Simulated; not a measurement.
## P started on an O site next to an O vacancy in monoclinic HfO2, 95 atoms, charge −1 (first site at 0.464, 0.419, 0.580 in fractions of the cell)

All numbers come from an electronic-structure code (PAW, plane waves, no spin–orbit coupling) at the single k point (¼, ¼, ¼) without its symmetry partners. The atoms were relaxed with PBEsol in a fixed cell; other functionals are single points on those atoms unless said otherwise. The valence top and gap of the host come from its small cell on a dense mesh, with the band extrema sought between the mesh points, lined up by the mean potential, PBEsol gap 3.97 eV, r²SCAN gap 4.58 eV. The charge correction uses an assumed dielectric constant of 18.

Relaxed structure:

```cif
data_structure
_symmetry_space_group_name_H-M 'P 1'
_symmetry_Int_Tables_number 1
_cell_length_a 10.1921
_cell_length_b 10.3531
_cell_length_c 10.5413
_cell_angle_alpha 90.000
_cell_angle_beta 99.608
_cell_angle_gamma 90.000
_cell_volume 1096.71
loop_
_atom_site_label
_atom_site_type_symbol
_atom_site_fract_x
_atom_site_fract_y
_atom_site_fract_z
_atom_site_occupancy
Hf1 Hf 0.13910 0.02088 0.10387 1
Hf2 Hf 0.13528 0.01651 0.60257 1
Hf3 Hf 0.14078 0.52060 0.10160 1
Hf4 Hf 0.14997 0.51683 0.60161 1
Hf5 Hf 0.63814 0.02058 0.10334 1
Hf6 Hf 0.64051 0.02159 0.60432 1
Hf7 Hf 0.63844 0.52137 0.10267 1
Hf8 Hf 0.65095 0.52650 0.60403 1
Hf9 Hf 0.36251 0.27317 0.14400 1
Hf10 Hf 0.35356 0.24921 0.65516 1
Hf11 Hf 0.36097 0.76845 0.14417 1
Hf12 Hf 0.36613 0.77055 0.64239 1
Hf13 Hf 0.86242 0.27136 0.14570 1
Hf14 Hf 0.86443 0.27191 0.64645 1
Hf15 Hf 0.86108 0.77001 0.14424 1
Hf16 Hf 0.86472 0.77070 0.64577 1
Hf17 Hf 0.36166 0.48140 0.39284 1
Hf18 Hf 0.36652 0.47353 0.88528 1
Hf19 Hf 0.36248 0.97881 0.39417 1
Hf20 Hf 0.36246 0.97336 0.89705 1
Hf21 Hf 0.86576 0.47912 0.39543 1
Hf22 Hf 0.86194 0.47721 0.89625 1
Hf23 Hf 0.85948 0.97943 0.39408 1
Hf24 Hf 0.86186 0.97867 0.89572 1
Hf25 Hf 0.14023 0.22862 0.35367 1
Hf26 Hf 0.13795 0.22775 0.85727 1
Hf27 Hf 0.13651 0.73105 0.35046 1
Hf28 Hf 0.13910 0.72564 0.85189 1
Hf29 Hf 0.63905 0.23066 0.35394 1
Hf30 Hf 0.63710 0.22768 0.85549 1
Hf31 Hf 0.63966 0.72853 0.35338 1
Hf32 Hf 0.64047 0.73027 0.85115 1
O1 O 0.03687 0.16934 0.16853 1
O2 O 0.03466 0.16494 0.67136 1
O3 O 0.03586 0.66928 0.16671 1
O4 O 0.03747 0.66685 0.66694 1
O5 O 0.53698 0.17104 0.16776 1
O6 O 0.53687 0.17059 0.66997 1
O7 O 0.53770 0.67136 0.16773 1
O8 O 0.55678 0.69764 0.65877 1
O9 O 0.46323 0.42375 0.08080 1
O10 O 0.46359 0.91950 0.08238 1
O11 O 0.45946 0.92880 0.58222 1
O12 O 0.96475 0.41896 0.08028 1
O13 O 0.96880 0.41737 0.57845 1
O14 O 0.96411 0.91893 0.08065 1
O15 O 0.96242 0.91856 0.57764 1
O16 O 0.46474 0.33140 0.33124 1
O17 O 0.45315 0.30157 0.85498 1
O18 O 0.46337 0.82833 0.33158 1
O19 O 0.46271 0.82380 0.83187 1
O20 O 0.96491 0.32944 0.32909 1
O21 O 0.96313 0.32735 0.83277 1
O22 O 0.96154 0.83039 0.32940 1
O23 O 0.96630 0.83116 0.82907 1
O24 O 0.03352 0.08063 0.41851 1
O25 O 0.03581 0.07855 0.92129 1
O26 O 0.03937 0.57766 0.41619 1
O27 O 0.03627 0.57881 0.91906 1
O28 O 0.53696 0.08133 0.41869 1
O29 O 0.54133 0.06853 0.91627 1
O30 O 0.54310 0.57610 0.41725 1
O31 O 0.53983 0.57779 0.91490 1
O32 O 0.22293 0.37860 0.24184 1
O33 O 0.21034 0.36927 0.74057 1
O34 O 0.22431 0.87889 0.23823 1
O35 O 0.22553 0.87504 0.73737 1
O36 O 0.72445 0.37928 0.23966 1
O37 O 0.72658 0.37902 0.74076 1
O38 O 0.72275 0.87926 0.23895 1
O39 O 0.72856 0.88284 0.74172 1
O40 O 0.27759 0.12776 0.01130 1
O41 O 0.27032 0.12991 0.50685 1
O42 O 0.27837 0.62735 0.00642 1
O43 O 0.26998 0.64191 0.49911 1
O44 O 0.77613 0.12932 0.00966 1
O45 O 0.77638 0.13077 0.50944 1
O46 O 0.77782 0.62823 0.00818 1
O47 O 0.78497 0.63439 0.50503 1
O48 O 0.27760 0.12094 0.25962 1
O49 O 0.26957 0.11042 0.76369 1
O50 O 0.27668 0.62136 0.25564 1
O51 O 0.27374 0.62309 0.75881 1
O52 O 0.77591 0.12128 0.25917 1
O53 O 0.77656 0.12117 0.75957 1
O54 O 0.77707 0.62032 0.25750 1
O55 O 0.78215 0.62050 0.75956 1
O56 O 0.22390 0.37044 0.99102 1
O57 O 0.22291 0.87535 0.48709 1
O58 O 0.22401 0.86878 0.98942 1
O59 O 0.72557 0.37300 0.49098 1
O60 O 0.72317 0.37009 0.99026 1
O61 O 0.72177 0.87287 0.48963 1
O62 O 0.72467 0.86931 0.98999 1
P1 P 0.43262 0.46173 0.63439 1
```

Chemical potentials μ are those of reference phases of the elements at zero temperature by the same functional (the usual solids, diamond for C, grey Sn, and the molecules H2, N2, O2, F2, Cl2, Br2 and S8).

| functional | E(defect) − E(host) − Σ nμ + q·E_VBM (eV) | monopole (eV) | alignment (eV) | formation energy at E_F = VBM (eV) | moment (μB) | wall time, shared host |
| --- | --- | --- | --- | --- | --- | --- |
| PBEsol | 16.24 | 0.11 | 0.01 | 16.36 | 0.0 | 15 s on NVIDIA GB200 (relaxation) |
| r²SCAN | 17.41 | 0.11 | 0.01 | 17.53 | 0.0 | 10 s on NVIDIA GB200 |

r²SCAN one-electron levels near the gap (the ten most localised at most), from the host's valence top, not corrected for the charge's images:

```tsv
level (eV)	spin	filling	atoms sharing it	element of the atom with most weight
-0.20	up	1.00	16.9	O
-0.20	down	1.00	16.9	O
0.76	up	1.00	6.4	P
0.76	down	1.00	6.4	P
1.14	up	1.00	4.9	P
1.14	down	1.00	4.9	P
2.04	up	1.00	3.9	P
2.04	down	1.00	3.9	P
3.00	up	1.00	10.2	Hf
3.00	down	1.00	10.2	Hf
```

All elements are taken at their own reference at once; growth conditions shift these energies, within the limits that competing phases set.

One k point and a cell of this size can leave errors of several tenths of an eV in such numbers.
